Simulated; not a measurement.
**LaP (zincblende): equation of state and elastic constants**

The task here is to estimate one member of a computed series from the others.

Program: an electronic-structure code. Level of theory: DFT r²SCAN, scalar-relativistic, plane waves, PAW. These are calculated values, not measurements.

1 further run of the same task is left out (set aside as unsound or not needed).

## Starting point

Symmetry: F-43m, No. 216, cubic system. Conventional cell: a = 6.633 Å, b = 6.633 Å, c = 6.633 Å, α = 90.00°, β = 90.00°, γ = 90.00°. La (site symmetry -43m) is surrounded by 4 P at 2.87 Å. P (site symmetry -43m) has 4 La at 2.87 Å as nearest neighbours.

Structure file:

```
La P
1.0
     0.00000    3.31640    3.31640
     3.31640    0.00000    3.31640
     3.31640    3.31640    0.00000
La P
1 1
Cartesian
  0.0000 0.0000 0.0000
  1.6582 1.6582 1.6582
```

This cell comes from an earlier session at r²SCAN: 36.475 Å³/atom at 0.00 GPa, on a 6×6×6 mesh.

Volume factors to run: 0.980, 1.020, 0.960, 1.040, 1.070.

Set-up of the first run:

File input.yaml:

```yaml
crystal:
  lattice:
    - [0.0, 3.2941384746, 3.2941384746]
    - [3.2941384746, 0.0, 3.2941384746]
    - [3.2941384746, 3.2941384746, 0.0]
  atoms:
    - { symbol: La, position: [0.0, 0.0, 0.0] }
    - { symbol: P, position: [0.25, 0.25, 0.25] }
basis:
  ecutwfc: 500
  ecutrho_ratio: 4
kpoints:
  mp_grid: { grid: [6, 6, 6] }
hamiltonian:
  xc: r2scan
scf:
  occupations: { method: gaussian, width: 0.05 }
output:
  forces: true
  stress: true
  eigenvalues: true
```

On the command line:

```
dft run input.yaml --threads 2 --pin off --max-ram 2662MiB --backend cpu --events-out ev --progress --plain --runs-dir out
```

Steps of the session up to this table: Volume × 0.980; Volume × 1.020; At 0.960 of the relaxed volume; Scaling the volume by 1.040; Scaling the volume by 1.070.

One table of the session follows, with a row left open; its other results are not shown here.

It belongs to the step «The fit». 

```
volume (Å³/atom)  energy (meV/atom)  pressure (GPa)  gap (eV)
          35.016               9.38            2.12      1.74
          35.746               2.28            1.01      1.75
          36.475               0.00            0.00      1.77
          37.205                  ?               ?         ?
          37.934               8.30           -1.77      1.79
          39.029              24.31           -2.90      1.80
```

Q: Estimate the row for volume (Å³/atom) = 37.205 from the others.

Worked estimate for «energy (meV/atom)». A straight line through the neighbours (36.475, 0.00) and (37.934, 8.30) gives 0.00 + (8.30 − 0.00) × (37.205 − 36.475) / (37.934 − 36.475) = 4.15; a parabola fitted to 4 rows on both sides gives 2.21.

As computed: energy (meV/atom): 2.14; pressure (GPa): -0.92; gap (eV): 1.78. In «energy (meV/atom)» the line misses by +2.01 and the parabola by +0.07.

Wall-clock times with 2 atoms in the input, where recorded: r2SCAN single point (6 runs), 2.6 to 17 s each; r2SCAN elastic-constant run, 57 s. They ran on 2 threads of Arm Neoverse V2. The times give a sense of scale, and aren't a controlled comparison. The hosts were shared, so the times are rough. The program was a development build.
